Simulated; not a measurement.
Harmonic thermodynamics of CrSi$_{6}$Mo$_{2}$

The calculation used an electronic-structure code, DFT PBE, scalar-relativistic, plane waves, PAW. Cutoff 420 eV, 10×10×6 k-points (Γ-centred), Gaussian smearing of 0.01 eV. No spin polarisation. Phonons by linear response, acoustic sum rule imposed.

Relaxed structure:
```cif
data_structure
_symmetry_space_group_name_H-M 'P 1'
_symmetry_Int_Tables_number 1
_cell_length_a 4.5696
_cell_length_b 4.5696
_cell_length_c 6.5239
_cell_angle_alpha 90.000
_cell_angle_beta 90.000
_cell_angle_gamma 120.458
_cell_volume 117.43
loop_
_atom_site_label
_atom_site_type_symbol
_atom_site_fract_x
_atom_site_fract_y
_atom_site_fract_z
_atom_site_occupancy
Cr1 Cr 0.50000 0.50000 0.00000 1
Si1 Si 0.16211 0.83789 0.00000 1
Si2 Si 0.33110 0.16942 0.67227 1
Si3 Si 0.83058 0.66890 0.32773 1
Si4 Si 0.83789 0.16211 0.00000 1
Si5 Si 0.66890 0.83058 0.67227 1
Si6 Si 0.16942 0.33110 0.32773 1
Mo1 Mo 0.50000 0.00000 0.33168 1
Mo2 Mo 0.00000 0.50000 0.66832 1
```

It was reached by relaxing an invented guess, and it needn't be the stable form of this composition. The q mesh is coarse, so values between its points are rough.

Force constants from linear response on a 2×2×1 q mesh, interpolated to a fine mesh.

Phonon density of states, in bins of 10 cm⁻¹:
(bin centre (cm⁻¹), share of modes (%)): (5, 0.0), (15, 0.0), (25, 0.0), (35, 0.0), (45, 0.1), (55, 0.1), (65, 0.1), (75, 0.2), (85, 0.3), (95, 0.4), (105, 0.6), (115, 0.7), (125, 0.8), (135, 1.0), (145, 1.4), (155, 1.6), (165, 1.6), (175, 1.9), (185, 3.3), (195, 3.1), (205, 2.7), (215, 2.7), (225, 4.3), (235, 4.3), (245, 3.1), (255, 4.2), (265, 5.4), (275, 4.6), (285, 4.5), (295, 3.2), (305, 3.4), (315, 3.4), (325, 3.1), (335, 3.4), (345, 3.4), (355, 2.7), (365, 2.9), (375, 3.2), (385, 3.0), (395, 4.4), (405, 3.0), (415, 1.3), (425, 1.2), (435, 1.1), (445, 2.1), (455, 2.0), (465, 0.1)

Question: How much zero-point energy does an atom carry?

Answer: 53.5 meV.

Question: How large are the vibrational entropy and heat capacity at 300 K?

Answer: S = 2.44 k_B and C_V = 2.54 k_B per atom, 85 % of the Dulong–Petit value.

Question: Tabulate them against temperature.

Answer:
| T (K) | F_vib (meV/atom) | S (k_B/atom) | C_V (k_B/atom) |
| --- | --- | --- | --- |
| 100 | 52.6 | 0.41 | 0.97 |
| 200 | 44.5 | 1.49 | 2.11 |
| 300 | 27.4 | 2.44 | 2.54 |
| 400 | 3.0 | 3.20 | 2.73 |
| 500 | -27.3 | 3.82 | 2.82 |
| 600 | -62.6 | 4.34 | 2.87 |
| 700 | -101.9 | 4.78 | 2.91 |
| 800 | -144.8 | 5.17 | 2.93 |
| 900 | -190.9 | 5.52 | 2.94 |
| 1000 | -239.9 | 5.83 | 2.95 |

Time and hardware: the PBE phonon run behind this took 23 min (wall time) on 4 threads of Arm Neoverse V1, with a peak memory of 3.5 GiB. The command was `dft run input.yaml --threads 4 --pin off --max-ram 8192MiB --backend cpu --events-out ev --progress --plain --runs-dir out`. The host was shared, and the program was a development build.
